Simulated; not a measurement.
# HfTe2: properties of a relaxed candidate, part 2 of 2

The task, for HfTe2: compute bands, density of states and charges, tighten the relaxation, test it by its phonons and repeat the electronic structure at other levels of theory.

DFT PBE, scalar-relativistic, plane waves, PAW. The steps go on from the part before.

### Step 5. Phonons at the zone centre

File input.yaml:

```yaml
crystal:
  lattice:
    - [3.9690171672, -2.47e-07, 0.0]
    - [-1.9845083697, 3.4372698184, 0.0]
    - [0.0, 0.0, 30.2607076]
  atoms:
    - { symbol: Hf, position: [0.0, 0.0, 0.297415385] }
    - { symbol: Te, position: [0.6666666667, 0.3333333333, 0.3561531617] }
    - { symbol: Te, position: [0.3333333333, 0.6666666667, 0.2386776083] }
  periodic: [true, true, false]
basis:
  ecutwfc: 420
kpoints:
  mp_grid: { grid: [12, 12, 1] }
hamiltonian:
  xc: pbe
scf:
  occupations: { method: fermi_dirac, width: 0.15 }
output:
  eigenvalues: true
phonons:
  method: dfpt
  eigenvectors: true
```

Run with:

```sh
> dft run input.yaml --threads 1 --pin off --max-ram 2048MiB --backend cpu --events-out ev --progress --plain --runs-dir out
```

The log of the run:

```text
Warning: crystal.symmetry: narrowed to the stabiliser of the run's FFT grids — unitary ops 12 → 6. A phonons.method: dfpt run fills in the rows of the dynamical matrix that it does not solve by its symmetry operations, which is exact only for operations that map its FFT grids onto themselves: filled in by any other, the frequencies could depend on the order in which like atoms are typed, or, by more than the grids' own error, on where the crystal sits among the grids' points. Excluded: 6 operations. The run can therefore solve more perturbations, solve them on more k-points, or both, and cost more. What has been solved is averaged at the end over the group as it would stand without this narrowing, so modes that an excluded operation of that group ties stay degenerate at the zone centre, at a listed wavevector and on phonons.qmesh. The frequencies solved at two wavevectors that only an excluded operation relates can part slightly; on phonons.qmesh the dispersion is of the mean of their matrices. The dense grid has 27×27×216 points. For the translation: 6 operations, by (0, 0, 0.59483077) in fractions of the vectors along which the grid is laid, which is no whole number of grid spacings to 0.0001 of a spacing. Where that is a fraction whose denominator has no prime factor over 5 and divides a length that a grid can have (4096 at the most), another basis.ecutrho_ratio of 4 or more, another basis.ecutwfc, or accuracy: high, or medium where the input is at high, can give a grid that fits it (a half needs an even number of points, a quarter a multiple of four); the run can then solve fewer perturbations, or solve them on fewer k-points, but it stands on another grid, and a grid that fits is not thereby better converged. Where it is not, no grid fits. A small offset from such a fraction is changed by typing the atoms to more digits, or about another origin; another origin leaves a centring's translation as it is, and the part of a screw's or a glide's along its axis or plane. phonons.method: fd is no sure way round: it reduces its displacements by the same operations, its group is not narrowed and it draws no notice of that. dft run --dry-run shows the grid and draws this notice; the count of symmetry operations that it prints for the crystal is that of the run's own SCF. More: phonons.method in the input reference, under Limitations
Warning: RAYON_NUM_THREADS=1 ignored (pool sized by the plan → 1); use --threads N
band count auto-derived: 37 (N_el = 58.0; filled up to band 29; 35 by the electrons, moments and atoms)
Engine: dft, aarch64-unknown-linux-gnu
Pseudopotentials: kind: paw
Pseudopotential: Hf, paw, valence charge 26, recommended cutoff 420 eV (normal), Hf.paw
Pseudopotential: Te, paw, valence charge 16, recommended cutoff 420 eV (normal), Te.paw
Functional definition: PBE
  parameter kappa = 0.804
  parameter beta = 0.06672455060314922
  exchange = pbe_x(kappa = kappa, mu = beta*pi^2/3)
  correlation = pbe_c(beta = beta)
Crystal: 3 atoms, lattice volume = 412.834 Å³
Basis set: ecut = 420 eV, 8141 PW (Γ), exchange–correlation on 54×54×432 points (8 copies of the dense FFT grid, shifted against one another)
Bands: 37, of which v1, the nominal top of the filled ones, is band 29 counted from 1 (28 counted from 0)
Symmetry: 12 space group operations
k-points: 43 of 144 (irreducible under 2 space group operations, time reversal used)
Non-local potential: Hf, projectors of the file, l = 0: 3, l = 1: 2, l = 2: 2, l = 3: 3
Non-local potential: Te, projectors of the file, l = 0: 2, l = 1: 2, l = 2: 2, l = 3: 2
PAW form: soft (Blöchl's): semilocal exchange-correlation on the pseudo side does not see the compensation charge
PAW one-centre angular grid: Hf, 590 points (default); XC on 64 Gauss nodes
PAW one-centre angular grid: Te, 590 points (default); XC on 64 Gauss nodes
Initial density: superposition of atomic densities (neutral atoms: chi_scale 0, normalization atom), corrected by the library's trained network
Initial wavefunctions: pseudopotential atomic-orbital guess
Functional: x = pbe(κ = 0.804, μ = 0.2195149727645171), c = pbe(β = 0.06672455060314922)
SCF iter   1: F=—  HF=-29683.758275 eV  |F-HF|=—  |Δ(HF+E_count)|=         —  Δρ=8.49e-4  dr2=1.15e-2  ethr=1.77e-3  ⟨swp⟩=14.4  Hψ=10123  notcnv=0
preconditioner: auto → LDOS  [metal: Δε(μ)=0.416 eV  Ē_g=12.027 eV  σ=0.150 eV  W_gap=0.47  n_scr=60 (ndim 8)  ℏωp=10.0 eV  f_vac=0.757  D(μ)=0.67/eV (n_scr^D=4)  β→1.0]
SCF iter   2: F=—  HF=-29683.767955 eV  |F-HF|=—  |Δ(HF+E_count)|=   9.68e-3  Δρ=1.26e-3  dr2=4.78e-2  ethr=1.99e-5  ⟨swp⟩=4.1  Hψ=4218  notcnv=0
SCF iter   3: F=—  HF=-29683.759558 eV  |F-HF|=—  |Δ(HF+E_count)|=   8.40e-3  Δρ=2.18e-4  dr2=4.22e-4  ethr=1.99e-5  ⟨swp⟩=3.0  Hψ=3206  notcnv=0
SCF iter   4: F=—  HF=-29683.759456 eV  |F-HF|=—  |Δ(HF+E_count)|=   1.02e-4  Δρ=5.86e-5  dr2=3.93e-5  ethr=7.27e-7  ⟨swp⟩=4.0  Hψ=3974  notcnv=0
SCF iter   5: F=—  HF=-29683.759452 eV  |F-HF|=—  |Δ(HF+E_count)|=   3.57e-6  Δρ=2.69e-5  dr2=3.10e-6  ethr=6.78e-8  ⟨swp⟩=3.2  Hψ=3732  notcnv=0
SCF iter   6: F=—  HF=-29683.759531 eV  |F-HF|=—  |Δ(HF+E_count)|=   7.88e-5  Δρ=6.49e-6  dr2=3.54e-7  ethr=5.35e-9  ⟨swp⟩=3.0  Hψ=3391  notcnv=0
SCF iter   7: F=—  HF=-29683.759531 eV  |F-HF|=—  |Δ(HF+E_count)|=   5.77e-8  Δρ=1.92e-6  dr2=4.40e-8  ethr=6.11e-10  ⟨swp⟩=2.2  Hψ=2948  notcnv=0
SCF iter   8: F=—  HF=-29683.759531 eV  |F-HF|=—  |Δ(HF+E_count)|=   4.12e-8  Δρ=4.21e-7  dr2=3.51e-10  ethr=7.58e-11  ⟨swp⟩=4.0  Hψ=3696  notcnv=0
SCF iter   9: F=—  HF=-29683.759531 eV  |F-HF|=—  |Δ(HF+E_count)|=   9.84e-9  Δρ=9.17e-8  dr2=5.87e-11  ethr=1.00e-12  ⟨swp⟩=3.8  Hψ=3768  notcnv=0
SCF iter  10: F=-29683.759531 eV  HF=-29683.759531 eV  |F-HF|=7.28e-11  |Δ(HF+E_count)|=   1.54e-9  Δρ=1.38e-8  dr2=6.43e-13  ethr=1.00e-12  ⟨swp⟩=15.2  Hψ=10618  notcnv=0
SCF 1 converged in 10 iterations: F = -29683.759531 eV  dr2 = 6.43e-13
DFPT response loops at Γ: preconditioner auto → none (partly filled bands, converged f_vac=0.756); β = 0.50; Broyden in place of MSR1
the run's response loops start from zero, take more passes and end by a threshold: the memory limit or budget leaves too little room for the subspace of the ground state's own states beside the solves, or none could be made (phonons.method)
```

Wall time 15 min (1 thread of Arm Neoverse N1, shared host).

The run hit its time limit, so its numbers aren't used.

### Step 6. The same geometry with LDA

File input.yaml:

```yaml
crystal:
  lattice:
    - [3.9817781009, -2.478e-07, 0.0]
    - [-1.9908888358, 3.4483211115, 0.0]
    - [0.0, 0.0, 30.2607076]
  atoms:
    - { symbol: Hf, position: [0.0, 0.0, 0.297415385] }
    - { symbol: Te, position: [0.6666666667, 0.3333333333, 0.3558649] }
    - { symbol: Te, position: [0.3333333333, 0.6666666667, 0.23896587] }
  periodic: [true, true, false]
basis:
  ecutwfc: 420
kpoints:
  mp_grid: { grid: [12, 12, 1] }
  band_path:
    path:
      - [0.0, 0.0, 0.0]
      - [0.5, 0.0, 0.0]
      - [0.33333333, 0.33333333, 0.0]
      - [0.0, 0.0, 0.0]
    npoints: 14
hamiltonian:
  xc: lda
scf:
  occupations: { method: gaussian, width: 0.1 }
  n_extra_bands: 7
output:
  forces: true
  stress: true
  eigenvalues: true
  populations: true
  dos: { projected: true, de: 0.02, nscf_kmesh: { grid: [15, 15, 1] } }
  bader: true
  write_density: true
  write_potential: true
  elf: true
  volumetric_format: npy
```

Run with:

```sh
> dft run input.yaml --threads 1 --pin off --max-ram 2048MiB --backend cpu --events-out ev --progress --plain --runs-dir out
```

The log of the run:

```text
Warning: RAYON_NUM_THREADS=1 ignored (pool sized by the plan → 1); use --threads N
scf.n_extra_bands = 7 over 29 filled bands (N_el = 58.0): the run solves 36 bands
[... 4 set-up lines as earlier in the session ...]
Functional definition: SPW92
  exchange = slater_x
  correlation = pw_c
Crystal: 3 atoms, lattice volume = 415.493 Å³
Basis set: ecut = 420 eV, 8225 PW (Γ)
Bands: 36, of which v1, the nominal top of the filled ones, is band 29 counted from 1 (28 counted from 0)
[... 2 set-up lines as earlier in the session ...]
k-points: 19 of 144
[... 3 set-up lines as earlier in the session ...]
PAW frozen core: Hf, regenerated for the run's functional, and the local potential with it (the file was generated under x = pbe(κ = 0.804, μ = 0.2195149727645171), c = pbe(β = 0.06672455060314922))
PAW frozen core: Te, regenerated for the run's functional, and the local potential with it (the file was generated under x = pbe(κ = 0.804, μ = 0.2195149727645171), c = pbe(β = 0.06672455060314922))
[... 4 set-up lines as earlier in the session ...]
Functional: x = slater, c = lda
SCF iter   1: F=—  HF=-29133.372809 eV  |F-HF|=—  |Δ(HF+E_count)|=         —  Δρ=2.14e-3  dr2=1.33e-2  ethr=1.77e-3  ⟨swp⟩=13.5  Hψ=4153  notcnv=0
preconditioner: auto → LDOS  [metal: Δε(μ)=0.031 eV  Ē_g=11.709 eV  σ=0.100 eV  W_gap=0.18  n_scr=60 (ndim 8)  ℏωp=10.0 eV  f_vac=0.757  D(μ)=1.24/eV (n_scr^D=6)  β→1.0]
SCF iter   2: F=—  HF=-29133.372208 eV  |F-HF|=—  |Δ(HF+E_count)|=   6.02e-4  Δρ=6.91e-4  dr2=3.86e-3  ethr=2.29e-5  ⟨swp⟩=3.5  Hψ=1692  notcnv=0  defer=27
SCF iter   3: F=—  HF=-29133.371077 eV  |F-HF|=—  |Δ(HF+E_count)|=   1.13e-3  Δρ=4.31e-4  dr2=1.21e-3  ethr=6.65e-6  ⟨swp⟩=2.9  Hψ=1432  notcnv=0  defer=27
SCF iter   4: F=—  HF=-29133.370483 eV  |F-HF|=—  |Δ(HF+E_count)|=   5.93e-4  Δρ=1.36e-4  dr2=1.51e-4  ethr=2.09e-6  ⟨swp⟩=2.6  Hψ=1404  notcnv=0  defer=27
SCF iter   5: F=—  HF=-29133.370420 eV  |F-HF|=—  |Δ(HF+E_count)|=   6.36e-5  Δρ=3.84e-5  dr2=9.55e-6  ethr=2.61e-7  ⟨swp⟩=3.0  Hψ=1309  notcnv=0  defer=27
SCF iter   6: F=—  HF=-29133.370495 eV  |F-HF|=—  |Δ(HF+E_count)|=   7.50e-5  Δρ=1.19e-5  dr2=1.42e-6  ethr=1.65e-8  ⟨swp⟩=3.1  Hψ=1367  notcnv=0  defer=27
SCF iter   7: F=-29133.370495 eV  HF=-29133.370495 eV  |F-HF|=3.77e-8  |Δ(HF+E_count)|=   5.91e-7  Δρ=2.32e-6  dr2=6.52e-8  ethr=1.72e-10  ⟨swp⟩=23.2  Hψ=7884  notcnv=0
SCF 1 converged in 7 iterations: F = -29133.370495 eV  dr2 = 6.52e-8
NSCF: frozen V_eff on 43 k-points
NSCF: frozen V_eff on 27 k-points
WARN: The output density's exchange-correlation potential varies sharply where the density is thin. Do not read a vacuum level from v_tot or v_xc, or from such a field of the output density. On a cell that repeats whose density bears no net charge and no dipole along the vacuum's axis use v_es (v_loc + v_h of the components); under efield.dipole_correction with no amplitude use v_es + v_field, which holds any external_charges[].barrier, or the levels of the report's work_function block, which leave it out; under a non-zero efield.amplitude the vacuum is tilted and has no level; on a cell that repeats and bears such a dipole with no correction it is tilted too, and efield.dipole_correction with no amplitude gives each side of its ramp a level where efield: is served; in a cell that repeats whose density bears a net charge (total_charge, or a fill off its count) it is curved and has none; of a slab under crystal.periodic whose density bears no net charge use v_es, which has a level on each side, short of where the two are joined; of another it falls or rises all the way out and has none; of a slab beside external_charges read slab_vacuum_level instead, which it has where they leave it neutral. The grid or the basis barely resolves most such structure, and the values can differ between equally converged runs; as a rule a tighter scf.convergence.dr2_threshold does not remove it. Where the density itself ripples (under the LDA too) a higher basis.ecutwfc lessens it. The files hold the spikes' plane waves up to the density's cutoff. Files: v_tot_of_output_density and the like, and their columns of v_z.tsv (output.write_potential); v_xc_of_output_density and the like, and their columns of v_comp_z.tsv (output.write_potential_components). Measured: with its Gaussian average of σ = 0.25 Å subtracted twice, the exchange-correlation potential is over 0.1 eV at 220 of the grid points where the equally averaged density (valence and model cores) is under 1e-3 e/Å³, and 0.231 eV at the most among them, at an averaged density of 1.5e-5 e/Å³. The input density's (outcome.potential() and, of a run that writes arrays, v_tot and v_xc) is over 0.1 eV, so measured, at 218 points of its own thin density, 0.232 eV at the most. See output.write_potential in the manual, Limitations
SCF converged after 7 iterations
Free energy (F): -29133.370495 eV
Harris-Foulkes:  -29133.370495 eV  (|F-HF|=3.77e-8)
Internal energy: -29133.364648 eV  (E = F + TS)
E sigma→0 (E₀):  -29133.367572 eV
Entropy (-TS):   -0.005847 eV (-1.949 meV/atom)
Fermi energy:    -5.024497 eV
--- Per-component energies (eV) ---
  E_band       = -1585.523871
  E_kinetic    = 783.178633
  E_local      = -140554.996200  (includes V_loc(G=0)·N_el)
  E_nonlocal   = -1842.217147
  E_hartree    = 69925.089347
  E_xc         = -543.262221
  E_vxc        = -473.806272  (∫ρ·V_xc dr)
  E_paw        = -15704.828165  (= ΣΔE_a)
  E_vpaw       = 652.187306  (= ΣTr[D̂ρ^β])
  E_aug_tail   = -0.000426  (compensation charges beyond the density's cutoff)
  E_ewald      = 58799.856966
  E_core_change = 3.814565  (= ΣΔE_core)
  E_smearing   = -0.005847  (= −TS)
  E_closure    = 0.000000  (closes the sum)
  Σ components = -29133.370495   (vs F -29133.370495, Δ=0.00e0)
--- Forces (eV/Å), atoms counted from 1 ---
  atom   1  Hf     0.00000000     0.00000000     0.00000000
  atom   2  Te    -0.00000000    -0.00000000    -0.57463814
  atom   3  Te     0.00000000     0.00000000     0.57463814
  max |Σ_I F_I| component: 1.11e-16 eV/Å
--- 2D stress c σ (N/m, compression-positive) ---
       -3.041977      -0.000000       0.000000
        0.000000      -3.041977       0.000000
        0.000000       0.000000       0.000000
  P = ½ c Tr σ = -3.0420 N/m
--- Band table (eV; the first three rows and the last of 19) ---
  k-point 0: bands = ["-67.9440", "-41.2533", "-41.2533", "-41.2499", "-41.2499", "-41.2310", "-41.2310", "-41.2304", "-41.2304", "-41.2198", "-41.2193", "-36.5454", "-36.5428", "-36.5428", "-17.9957", "-17.9727", "-17.9725", "-17.9584", "-17.9584", "-17.9518", "-17.9518", "-16.9597", "-15.9799", "-9.4401", "-7.0560", "-7.0560", "-6.3889", "-4.6798", "-4.6798", "-4.1616", "-4.1616", "-4.0670", "-1.2490 (-1.2491°)", "-0.9307", "-0.9307", "-0.4968"]
  k-point 1: bands = ["-67.9439", "-41.2531", "-41.2530", "-41.2502", "-41.2497", "-41.2313", "-41.2311", "-41.2303", "-41.2303", "-41.2197", "-41.2191", "-36.5475", "-36.5440", "-36.5438", "-17.9950", "-17.9733", "-17.9715", "-17.9587", "-17.9584", "-17.9531", "-17.9516", "-16.8895", "-15.9572", "-9.3575", "-7.3642", "-7.0336", "-6.1666", "-5.4718", "-5.0566", "-4.1836", "-3.7874", "-3.6806", "-1.4424 (-1.4424°)", "-1.0083 (-1.0083°)", "-0.9528", "-0.3058"]
  k-point 2: bands = ["-67.9437", "-41.2524", "-41.2522", "-41.2508", "-41.2490", "-41.2318", "-41.2314", "-41.2304", "-41.2300", "-41.2192", "-41.2186", "-36.5601", "-36.5465", "-36.5403", "-17.9934", "-17.9749", "-17.9688", "-17.9595", "-17.9583", "-17.9561", "-17.9510", "-16.6893", "-15.8933", "-9.1284", "-7.8413", "-6.9878", "-6.6223", "-5.9721", "-5.5292", "-4.3785", "-3.3398", "-3.3125", "-1.8841", "-1.1110 (-1.1110°)", "-0.3954", "0.0295"]
  k-point 18: bands = ["-67.9424", "-41.2523", "-41.2488", "-41.2488", "-41.2477", "-41.2321", "-41.2321", "-41.2310", "-41.2306", "-41.2168", "-41.2168", "-36.5895", "-36.5895", "-36.5226", "-17.9868", "-17.9825", "-17.9606", "-17.9606", "-17.9576", "-17.9576", "-17.9533", "-15.4983", "-15.4983", "-9.1939", "-8.5838", "-8.5838", "-7.4683", "-7.1498", "-7.1498", "-3.5870", "-3.0289", "-3.0289", "-1.2737", "-1.2737", "-0.3463", "1.4632"]
  ° read free of the cell's end (the report's vacuum.weakly_bound_levels)
--- Löwdin populations: 3 sites ---
  site symbol       q [e]
     0     Hf     25.5855
     1     Te     16.1283
     2     Te     16.1283
  spilling = 0.002723 (of n_electrons = 58.000000)
--- Bader charges: 3 sites ---
  site symbol  charge [e]  shift [e]
     0     Hf      1.5910     0.0002
     1     Te     -0.7955     0.0001
     2     Te     -0.7955     0.0001
  estimated error of the sums over rays = 7.6e-4 e
```

Run time: 2.2 min. Hardware: 1 thread of Arm Neoverse N1, shared host; peak memory 0.71 GiB.

Site by site:

| atom | Löwdin electrons | Bader charge (e) | Bader volume (Å³) |
| --- | --- | --- | --- |
| Hf1 | 25.59 | +1.59 | 16.2 |
| Te2 | 16.13 | -0.80 | 42.9 |
| Te3 | 16.13 | -0.80 | 42.9 |

The Löwdin counts miss 0.16 of the 58 electrons, which the atomic orbitals do not span, so they are no charges.

bands.tsv at the labelled points (eV, zero at the Fermi level; the bands nearest the Fermi level):

| point | band 26 | band 27 | band 28 | band 29 | band 30 | band 31 | band 32 | band 33 |
| --- | --- | --- | --- | --- | --- | --- | --- | --- |
| Γ | -2.03 | -1.36 | 0.34 | 0.34 | 0.86 | 0.86 | 0.96 | 3.78 |
| M | -2.53 | -2.16 | -1.77 | -1.03 | -0.01 | 2.30 | 2.33 | 3.47 |
| K | -3.56 | -2.44 | -2.12 | -2.12 | 1.44 | 2.00 | 2.00 | 3.75 |
| Γ | -2.03 | -1.36 | 0.34 | 0.34 | 0.86 | 0.86 | 0.96 | 3.78 |

Counts of states by energy window (eV from the Fermi level), total and by projection:

| from | to | total | Hf 6s | Hf 5d | Te 5p |
| --- | --- | --- | --- | --- | --- |
| -4 | -3 | 2.36 | 0.09 | 0.41 | 1.74 |
| -3 | -2 | 4.17 | 0.03 | 1.26 | 2.75 |
| -2 | -1 | 3.21 | 0.02 | 0.50 | 2.56 |
| -1 | 0 | 0.73 | 0.00 | 0.15 | 0.56 |
| 0 | 1 | 1.62 | 0.02 | 1.21 | 0.32 |
| 1 | 2 | 2.16 | 0.02 | 1.50 | 0.57 |
| 2 | 3 | 2.26 | 0.15 | 1.82 | 0.24 |
| 3 | 4 | 3.02 | 0.17 | 1.32 | 0.95 |

The solved bands begin to run out at 4.5 eV, so nothing above is shown.

A further 48 or so states lie below the table's range.

Density in a lattice plane of the grid's cell (edges 3.98 and 30.26 Å, at 0.000 of the third edge), which holds Hf.

Ten even steps from ' ' (0.00 e/Å³) to '@' (33.22 e/Å³):
```
            
            
            
            
            
            
            
            
            
            
            
            
            
@@..      ..
            
            
            
            
            
            
```
Columns run along the first of these edges and rows up along the second, over one cell in 6 and 20 even steps from the bottom left corner. Atoms in the plane (fractional): Hf at (0.00, 0.30).

ELF in the same plane.

Values, 12 rows by 6 columns:
```
0.00 0.00 0.00 0.00 0.00 0.00
0.00 0.00 0.00 0.00 0.00 0.00
0.00 0.00 0.00 0.00 0.00 0.00
0.00 0.00 0.00 0.00 0.00 0.00
0.00 0.00 0.00 0.00 0.00 0.00
0.00 0.00 0.00 0.00 0.00 0.00
0.00 0.02 0.18 0.35 0.18 0.02
0.14 0.17 0.60 0.63 0.60 0.17
0.07 0.29 0.66 0.59 0.66 0.29
0.00 0.01 0.08 0.17 0.08 0.01
0.00 0.00 0.00 0.00 0.00 0.00
0.00 0.00 0.00 0.00 0.00 0.00
```
Columns run along the first of these edges and rows up along the second, over one cell in 6 and 12 even steps from the bottom left corner. Atoms in the plane (fractional): Hf at (0.00, 0.30).

Both are smooth fields of the valence electrons: close to the nuclei they are not physical.

Maxima of ELF outside the ion cores: 0.83 beside Te, off the lines to its neighbours, 1.5 Å from Te; 0.71 on the Te–Hf line, 1.3 Å from Te.

### Step 7. Comparison of the levels of theory

| level | gap (eV) | pressure (GPa) | CPU time | against the first |
| --- | --- | --- | --- | --- |
| PBE | 0.00 | n/a | 2.2 min | × 1 |
| LDA | 0.00 | n/a | 2.2 min | × 0.99 |

All at the geometry relaxed with the first.

### Step 8. Summary of results

This closing draws on all 2 parts.

```
                       quantity                 value
                            gap          none (metal)
      states at the Fermi level  0.48 per eV per cell
                  Bader charges  Hf +1.70, Te -0.85 e
                      gap (LDA)          none (metal)
states at the Fermi level (LDA)  0.62 per eV per cell
            Bader charges (LDA)  Hf +1.59, Te -0.80 e
```

What this shows: There is no gap at this level. Of the projected weight within 0.25 eV of the Fermi level, the largest part is Hf 5d (60 %) and Te 5p (37 %). Bader charges reach 1.7 e, so charge transfer in this metal is strong. All levels find a metal. Spin-orbit coupling is left out, which matters for the bands of Hf, Te.
